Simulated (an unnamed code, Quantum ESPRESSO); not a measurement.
# Gate doping of honeycomb GaN, 1 layer, part 2 of 8

Wanted: induced charge and band edges of honeycomb GaN, 1 layer beside a charged plate.

Quantum ESPRESSO 7.5; plane-wave DFT, PBE, GBRV ultrasoft pseudopotentials; geometry by the unnamed code with PAW datasets.

So far. Step 2 (Geometry from the unnamed code): Little changed from the start: no atom moved by 0.005 Å and no cell edge by 0.1 %.

**3. Ground state: neutral sheet, no gate**

The neutral sheet is the reference for densities and bands.

Level of this step: plane-wave DFT, PBE, GBRV ultrasoft pseudopotentials (Quantum ESPRESSO 7.5).

The input, g0.in:

```
&control
  prefix = 'g0'
  outdir = './out'
  pseudo_dir = './pseudo'
  calculation = 'scf'
  tprnfor = .true.
  tefield = .true.
  dipfield = .true.
/
&system
  ibrav = 0
  nat = 2
  ntyp = 2
  ecutwfc = 40
  ecutrho = 200
  occupations = 'smearing'
  smearing = 'fd'
  degauss = 0.004
  edir = 3
  emaxpos = 0.251636
  eopreg = 0.01
  eamp = 0.0
  nbnd = 18
/
&electrons
  conv_thr = 1e-07
  mixing_beta = 0.4
  electron_maxstep = 120
  mixing_mode = 'local-TF'
/
ATOMIC_SPECIES
  N   14.0070  n_pbe_v1.2.uspp.F.UPF
  Ga  69.7230  ga_pbe_v1.4.uspp.F.UPF
CELL_PARAMETERS angstrom
  3.21111132371931 -0.00000000000000 0.00000000000000
  -1.60555566185966 2.78090398072080 0.00000000000000
  0.00000000000000 0.00000000000000 22.00000000000000
ATOMIC_POSITIONS crystal
  N   0.666666666667 0.333333333333 0.499999994216
  Ga  0.333333333333 0.666666666667 0.500000005784
K_POINTS automatic
  12 12 1 0 0 0
```

Command:

```bash
$ OMP_NUM_THREADS=1 mpirun -n 2 pw.x -nk 2 -in g0.in > g0.out
```

What it wrote:

```text
Program PWSCF v.7.5 starts
[citation notice left out]

     Parallel version (MPI & OpenMP), running on       2 processor cores
     Number of MPI processes:                 2
     Threads/MPI process:                     1

     MPI processes distributed on     1 nodes
[...]
Current dimensions of program PWSCF are:
     Max number of different atomic species (ntypx) = 10
     Max number of k-points (npk) =  40000
     Max angular momentum in pseudopotentials (lmaxx) =  4
     Presently no symmetry can be used with electric field

     K-points division:     npool     =       2
     Subspace diagonalization in iterative solution of the eigenvalue problem:
     a serial algorithm will be used

     G-vector sticks info
     --------------------
     sticks:   dense  smooth     PW     G-vecs:    dense   smooth      PW
     Sum         511     409    139                63457    45287    8887

     Using Slab Decomposition

     bravais-lattice index     =            0
     lattice parameter (alat)  =       6.0681  a.u.
     unit-cell volume          =    1325.7470 (a.u.)^3
     number of atoms/cell      =            2
     number of atomic types    =            2
     number of electrons       =        24.00
     number of Kohn-Sham states=           18
     kinetic-energy cutoff     =      40.0000  Ry
     charge density cutoff     =     200.0000  Ry
     scf convergence threshold =      1.0E-07
     mixing beta               =       0.4000
     number of iterations used =            8  local-TF  mixing
     Exchange-correlation=  SLA  PW   PBX  PBC
                           (   1   4   3   4   0   0   0)

     celldm(1)=   6.068121  celldm(2)=   0.000000  celldm(3)=   0.000000
     celldm(4)=   0.000000  celldm(5)=   0.000000  celldm(6)=   0.000000

     crystal axes: (cart. coord. in units of alat)
               a(1) = (   1.000000  -0.000000   0.000000 )
               a(2) = (  -0.500000   0.866025   0.000000 )
               a(3) = (   0.000000   0.000000   6.851211 )

     reciprocal axes: (cart. coord. in units 2 pi/alat)
               b(1) = (  1.000000  0.577350 -0.000000 )
               b(2) = (  0.000000  1.154701 -0.000000 )
               b(3) = ( -0.000000 -0.000000  0.145960 )

     PseudoPot. # 1 for N  read from file:
     ./pseudo/n_pbe_v1.2.uspp.F.UPF
     Pseudo is Ultrasoft + core correction, Zval =  5.0
     Generated by new atomic code, or converted to UPF format
     Using radial grid of  729 points,  4 beta functions with:
                l(1) =   0
                l(2) =   0
                l(3) =   1
                l(4) =   1
     Q(r) pseudized with  8 coefficients,  rinner =    0.900   0.900   0.900

     PseudoPot. # 2 for Ga read from file:
     ./pseudo/ga_pbe_v1.4.uspp.F.UPF
     Pseudo is Ultrasoft + core correction, Zval = 19.0
     Generated by new atomic code, or converted to UPF format
     Using radial grid of  871 points,  6 beta functions with:
                l(1) =   0
                l(2) =   0
                l(3) =   1
                l(4) =   1
                l(5) =   2
                l(6) =   2
     Q(r) pseudized with  8 coefficients,  rinner =    1.250   1.250   1.250
                                                       1.250   1.250

     atomic species   valence    mass     pseudopotential
     N                 5.00    14.00700     N ( 1.00)
     Ga               19.00    69.72300     Ga( 1.00)

     No symmetry found

   Cartesian axes

     site n.     atom                  positions (alat units)
         1        N      tau(   1) = (   0.5000000   0.2886751   3.4256053  )
         2        Ga     tau(   2) = (  -0.0000000   0.5773503   3.4256053  )

     number of k points=    74  Fermi-Dirac smearing, width (Ry)=  0.0040
                       cart. coord. in units 2pi/alat
        k(    1) = (   0.0000000   0.0000000   0.0000000), wk =   0.0138889
        k(    2) = (   0.0000000   0.0962250   0.0000000), wk =   0.0277778
        k(    3) = (   0.0000000   0.1924501   0.0000000), wk =   0.0277778
        k(    4) = (   0.0000000   0.2886751   0.0000000), wk =   0.0277778
        k(    5) = (   0.0000000   0.3849002   0.0000000), wk =   0.0277778
        k(    6) = (   0.0000000   0.4811252   0.0000000), wk =   0.0277778
        k(    7) = (   0.0000000  -0.5773503   0.0000000), wk =   0.0138889
        k(    8) = (   0.0833333   0.0481125   0.0000000), wk =   0.0277778
        k(    9) = (   0.0833333   0.1443376   0.0000000), wk =   0.0277778
        k(   10) = (   0.0833333   0.2405626   0.0000000), wk =   0.0277778
[...]
k(   74) = (  -0.5000000  -0.8660254   0.0000000), wk =   0.0138889

     Dense  grid:    63457 G-vectors     FFT dimensions: (  27,  27, 192)

     Smooth grid:    45287 G-vectors     FFT dimensions: (  25,  25, 180)

     Initial potential from superposition of free atoms

     starting charge      23.0000, renormalised to      24.0000

     negative rho (up, down):  2.888E-03 0.000E+00

     Adding external electric field

     Computed dipole along edir(3) :
        Dipole               -0.0000 Ry au,         -0.0000 Debye
        Dipole field         -0.0000 Ry au,

        Potential amp.        0.0000 Ry
        Total length         41.1582 bohr

     Starting wfcs are   16 randomized atomic wfcs +    2 random wfcs

     Self-consistent Calculation

     iteration #  1     ecut=    40.00 Ry     beta= 0.40
     Davidson diagonalization with overlap
     ethr =  1.00E-02,  avg # of iterations =  9.7

     negative rho (up, down):  1.759E-02 0.000E+00

     Adding external electric field

     Computed dipole along edir(3) :
        Dipole                0.3030 Ry au,          0.7701 Debye
        Dipole field          0.0029 Ry au,

        Potential amp.       -0.2364 Ry
        Total length         41.1582 bohr

     total energy              =    -435.07653582 Ry
     estimated scf accuracy    <       6.92049268 Ry

     iteration #  2     ecut=    40.00 Ry     beta= 0.40
[...]
negative rho (up, down):  2.580E-02 0.000E+00

[...]
Dipole                0.3670 Ry au,          0.9327 Debye
[...]
total energy              =    -435.50169989 Ry
     estimated scf accuracy    <       0.10012414 Ry

     iteration # 12     ecut=    40.00 Ry     beta= 0.40
[...]
negative rho (up, down):  2.927E-02 0.000E+00

[...]
Dipole                0.4063 Ry au,          1.0328 Debye
[...]
total energy              =    -435.49854697 Ry
     estimated scf accuracy    <       0.10757570 Ry

     iteration # 13     ecut=    40.00 Ry     beta= 0.40
[...]
negative rho (up, down):  2.435E-02 0.000E+00

[...]
Dipole                0.4307 Ry au,          1.0948 Debye
[...]
total energy              =    -435.50019112 Ry
     estimated scf accuracy    <       0.02069717 Ry

     iteration # 14     ecut=    40.00 Ry     beta= 0.40
[...]
negative rho (up, down):  2.273E-02 0.000E+00

[...]
Dipole                0.3904 Ry au,          0.9922 Debye
[...]
total energy              =    -435.49887776 Ry
     estimated scf accuracy    <       0.01888143 Ry

[...]
iteration # 24     ecut=    40.00 Ry     beta= 0.40
[...]
c_bands:  1 eigenvalues not converged
     c_bands:  1 eigenvalues not converged
     c_bands:  1 eigenvalues not converged
[...]
negative rho (up, down):  2.519E-03 0.000E+00

[...]
Dipole                0.0106 Ry au,          0.0271 Debye
[...]
total energy              =    -435.49646093 Ry
     estimated scf accuracy    <       0.00011531 Ry

     iteration # 25     ecut=    40.00 Ry     beta= 0.40
[...]
negative rho (up, down):  2.559E-03 0.000E+00

[...]
Dipole               -0.0045 Ry au,         -0.0115 Debye
[...]
total energy              =    -435.49643269 Ry
     estimated scf accuracy    <       0.00008320 Ry

     iteration # 26     ecut=    40.00 Ry     beta= 0.40
[...]
negative rho (up, down):  1.488E-03 0.000E+00

[...]
Dipole               -0.0017 Ry au,         -0.0043 Debye
[...]
total energy              =    -435.49646340 Ry
     estimated scf accuracy    <       0.00001332 Ry

     iteration # 27     ecut=    40.00 Ry     beta= 0.40
[...]
negative rho (up, down):  9.709E-04 0.000E+00

[...]
Dipole               -0.0013 Ry au,         -0.0033 Debye
[...]
total energy              =    -435.49646459 Ry
     estimated scf accuracy    <       0.00000300 Ry

     iteration # 28     ecut=    40.00 Ry     beta= 0.40
[...]
negative rho (up, down):  6.121E-04 0.000E+00

[...]
Dipole               -0.0006 Ry au,         -0.0016 Debye
[...]
total energy              =    -435.49646317 Ry
     estimated scf accuracy    <       0.00000164 Ry

     iteration # 29     ecut=    40.00 Ry     beta= 0.40
[...]
negative rho (up, down):  5.014E-04 0.000E+00

[...]
Dipole               -0.0002 Ry au,         -0.0006 Debye
[...]
total energy              =    -435.49646200 Ry
     estimated scf accuracy    <       0.00000044 Ry

     iteration # 30     ecut=    40.00 Ry     beta= 0.40
[...]
negative rho (up, down):  4.820E-04 0.000E+00

[...]
Dipole               -0.0002 Ry au,         -0.0006 Debye
[...]
total energy              =    -435.49646214 Ry
     estimated scf accuracy    <       0.00000013 Ry

     iteration # 31     ecut=    40.00 Ry     beta= 0.40
[...]
negative rho (up, down):  4.779E-04 0.000E+00

[...]
Dipole               -0.0002 Ry au,         -0.0004 Debye
[...]
End of self-consistent calculation

          k = 0.0000 0.0000 0.0000 (  5555 PWs)   bands (ev):

   -96.2550 -96.0539 -96.0539 -18.6888 -16.8237 -16.8237 -16.5131 -16.5131
   -15.8348  -6.0276  -3.7556  -3.7556  -1.2756   1.2704   1.4766   1.9470
     2.2431   3.2372

          k = 0.0000 0.0962 0.0000 (  5625 PWs)   bands (ev):

   -96.2550 -96.0543 -96.0541 -18.6364 -16.8224 -16.8043 -16.5217 -16.5144
   -15.8016  -5.9180  -4.3782  -3.8974  -0.8202   1.3697   1.6277   2.1128
     2.3523   3.3925

          k = 0.0000 0.1925 0.0000 (  5635 PWs)   bands (ev):

   -96.2549 -96.0545 -96.0543 -18.4984 -16.8112 -16.7502 -16.5448 -16.5178
   -15.6954  -5.6149  -5.6006  -4.2628  -0.0348   1.6304   2.0584   2.5776
     2.6692   3.8297

          k = 0.0000 0.2887 0.0000 (  5661 PWs)   bands (ev):

   -96.2550 -96.0549 -96.0544 -18.3274 -16.7778 -16.6744 -16.5757 -16.5224
   -15.4976  -6.9688  -5.1135  -4.7209   0.7217   1.8839   2.7299   3.1815
     3.2221   4.3170

          k = 0.0000 0.3849 0.0000 (  5668 PWs)   bands (ev):

   -96.2549 -96.0553 -96.0545 -18.1853 -16.7247 -16.6057 -16.5961 -16.5270
   -15.1995  -8.2241  -5.1427  -4.5354   1.3500   1.8300   3.5435   3.9337
     3.9438   4.9477

          k = 0.0000 0.4811 0.0000 (  5682 PWs)   bands (ev):

   -96.2549 -96.0556 -96.0546 -18.1035 -16.6768 -16.6271 -16.5372 -16.5304
   -14.8724  -9.1696  -5.4337  -4.0175   1.5056   1.7021   4.2755   4.9695
     5.0065   5.8043

[...]
the Fermi energy is    -2.3465 ev

!    total energy              =    -435.49646224 Ry
     estimated scf accuracy    <       0.00000006 Ry
     smearing contrib. (-TS)   =      -0.00000000 Ry
     internal energy E=F+TS    =    -435.49646224 Ry

     The total energy is F=E-TS. E is the sum of the following terms:
     one-electron contribution =   -1703.87765739 Ry
     hartree contribution      =     852.26280301 Ry
     xc contribution           =     -53.95433345 Ry
     ewald contribution        =     470.07272560 Ry
     electric field correction =       0.00000000 Ry

     convergence has been achieved in  31 iterations

     negative rho (up, down):  4.779E-04 0.000E+00

     Forces acting on atoms (cartesian axes, Ry/au):

     atom    1 type  1   force =    -0.00000170   -0.00000315    0.00026641
     atom    2 type  2   force =     0.00000170    0.00000315   -0.00026641

     Total force =     0.000377     Total SCF correction =     0.000863
     SCF correction compared to forces is large: reduce conv_thr to get better values

[...]
=------------------------------------------------------------------------------=
   JOB DONE.
=------------------------------------------------------------------------------=
```

Numbers from this step:

| Item | Value |
| --- | --- |
| free energy | -5925.2312 eV |
| Fermi energy | -2.346 eV |
| dipole along the normal | -8.33e-5 e·Å |
| valence top, on the run's zero | -3.458 eV |
| conduction bottom, on the run's zero | -1.276 eV |
| gap by band count | 2.182 eV |

The run needed 31 iterations to bring the estimated error under 1e-07 Ry.

**4. Valence density**

The density shows how far the electrons spill into the vacuum.

The input, g0.rho.in:

```
&inputpp
  prefix = 'g0'
  outdir = './out'
  filplot = 'g0.rho.dat'
  plot_num = 0
/
```

Command:

```bash
$ OMP_NUM_THREADS=1 mpirun -n 2 pp.x -in g0.rho.in > g0.rho.out
```

What it wrote:

```text
[banner, memory and clock lines left out]
Program POST-PROC v.7.5 starts

          URL

     ./out/g0.save/

     IMPORTANT: XC functional enforced from input :
     Exchange-correlation= PBE
                           (   1   4   3   4   0   0   0)
     Any further DFT definition will be discarded
     Please, verify this is what you really want

     negative rho (up, down):  4.779E-04 0.000E+00

     Adding external electric field

     Computed dipole along edir(3) :
        Dipole               -0.0002 Ry au,         -0.0004 Debye
        Dipole field         -0.0000 Ry au,

        Potential amp.        0.0001 Ry
        Total length         41.1582 bohr

     Calling punch_plot, plot_num =   0
     Writing data to file  g0.rho.dat
     Message from routine chdens:
     namelist plot not found or invalid, exiting
```

Read from the output:

* electrons by integration: 24.00 e

Mean over planes. Valence density, planar mean against z:

z (Å), valence density, planar mean (e/Å³) and a bar:
```
      7.5       0.00 
      8.0       0.00 
      8.5       0.00 
      9.0       0.01 
      9.5       0.03 
     10.0       0.13 #
     10.5       0.76 ######
     11.0       3.74 ##############################
     11.5       0.76 ######
     12.0       0.13 #
     12.5       0.03 
     13.0       0.01 
     13.5       0.00 
     14.0       0.00 
     14.5       0.00
```

Valence density in the ca plane at fractional y = 0.333, with atoms of N within 0.2 Å of it. It is the smooth field of the valence electrons, not physical close to the nuclei.

Ten steps, logarithmic in the rise over the least value, from '0' (0.0 e/Å³) to '9' (3.2 e/Å³), each cell a mean:
```
00000000000000000013567753100000000000000000
00000000000000000024689974210000000000000000
00000000000000000024799974210000000000000000
00000000000000000023689864210000000000000000
00000000000000000013467653100000000000000000
00000000000000000012355542100000000000000000
00000000000000000012345532100000000000000000
00000000000000000012355542100000000000000000
```
Columns run along c (16.0 Å, from fractional 0.14 to 0.86 of the cell), rows up along a (3.2 Å). Atoms in or near the plane, at fractional coordinates: N at (0.50, 0.67).

**5. Electrostatic potential**

The neutral sheet's potential is written as the reference.

The input, g0.pot.in:

```
&inputpp
  prefix = 'g0'
  outdir = './out'
  filplot = 'g0.pot.dat'
  plot_num = 11
/
```

Command:

```bash
$ OMP_NUM_THREADS=1 mpirun -n 2 pp.x -in g0.pot.in > g0.pot.out
```

(Part 2 of 8 ends here.)

[Logs are printed without paths, hosts, clocks, repeated set-up lines and the standing remarks that a program may print on its own settings, such as how far it seeks lower states.]

[Hosts, paths, dates, database ids (printed as entryN), source tags and the programs' standing remarks are cut or masked in the printed files.]

[Maps of the electrostatic potential energy from the unnamed code leave out the sawtooth potential of an applied field or a dipole correction, so their vacuum need not be flat; planar profiles and work functions include it.]
